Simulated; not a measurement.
Level of theory: DFT PBE, scalar-relativistic, plane waves, PAW. All cells share a 420 eV cutoff and Γ-centred k meshes spaced about 0.3 Å⁻¹ or finer (0.25 for metals, 2π included). No spin polarisation.

These are static total energies at zero pressure.

Compare these two cells of Sn6Ge, each relaxed at this level.

A.

```yaml
crystal:
  lattice:
    - [6.12802, 0.00000, 0.00000]
    - [-3.06401, 5.30702, 0.00000]
    - [0.00000, 0.00000, 6.11713]
  atoms:
    - { symbol: Sn, position: [0.63478, 0.63478, 0.28652] }
    - { symbol: Sn, position: [0.00000, 0.63478, 0.71348] }
    - { symbol: Sn, position: [0.63478, 0.00000, 0.71348] }
    - { symbol: Sn, position: [0.36522, 0.36522, 0.71348] }
    - { symbol: Sn, position: [0.00000, 0.36522, 0.28652] }
    - { symbol: Sn, position: [0.36522, 0.00000, 0.28652] }
    - { symbol: Ge, position: [0.00000, 0.00000, 0.00000] }
```

B.

```yaml
crystal:
  lattice:
    - [4.03548, 0.00000, 0.00000]
    - [0.00000, 4.03548, 0.00000]
    - [0.00000, 0.00000, 12.12216]
  atoms:
    - { symbol: Sn, position: [0.50000, 0.50000, 0.34963] }
    - { symbol: Sn, position: [0.50000, 0.50000, 0.65037] }
    - { symbol: Sn, position: [0.00000, 0.00000, 0.23344] }
    - { symbol: Sn, position: [0.00000, 0.00000, 0.76656] }
    - { symbol: Sn, position: [0.00000, 0.00000, 0.50000] }
    - { symbol: Sn, position: [0.50000, 0.50000, 0.00000] }
    - { symbol: Ge, position: [0.00000, 0.00000, 0.00000] }
```

Question: Which is lower in energy, and by how much?

Answer: They are level within the accuracy (3 meV/atom apart, with A the lower in these runs). A has space group P-31m (No. 162), 28.4 Å³/atom and no gap on its mesh; B has space group P4/mmm (No. 123), 28.2 Å³/atom and no gap. Counting Sn atoms around Ge (those within 1.25 times the shortest such distance or 1.15 times the sum of covalent radii, 1.27 where that leaves under three), A and B both have Ge 6. Even the lower one lies +0.15 eV/atom against the reference forms of the elements (uncorrected), so neither is stable at this level. Both come from trial cells of a structure search, whose lowest cell (R-3, 34.7 Å³/atom) lies 130 meV/atom below the lower of the two.

For metals, differences of a few meV/atom aren't resolved. Cells relaxed within their symmetry can be saddle points. Some structure types and database cells were kept out of the candidates from the start, so a known form may be missing.

Run times: 3 of the runs behind this (PBE cell relaxation; inputs of 7 to 14 atoms) needed 1.9 to 2.9 min of wall time each, on 1 to 4 threads of Arm Neoverse V2. Launch command of the longest: `dft run input.yaml --threads 1 --pin off --max-ram 2560MiB --backend cpu --events-out ev --progress --plain --runs-dir out`. The hosts were shared with other jobs. The program was a development build.
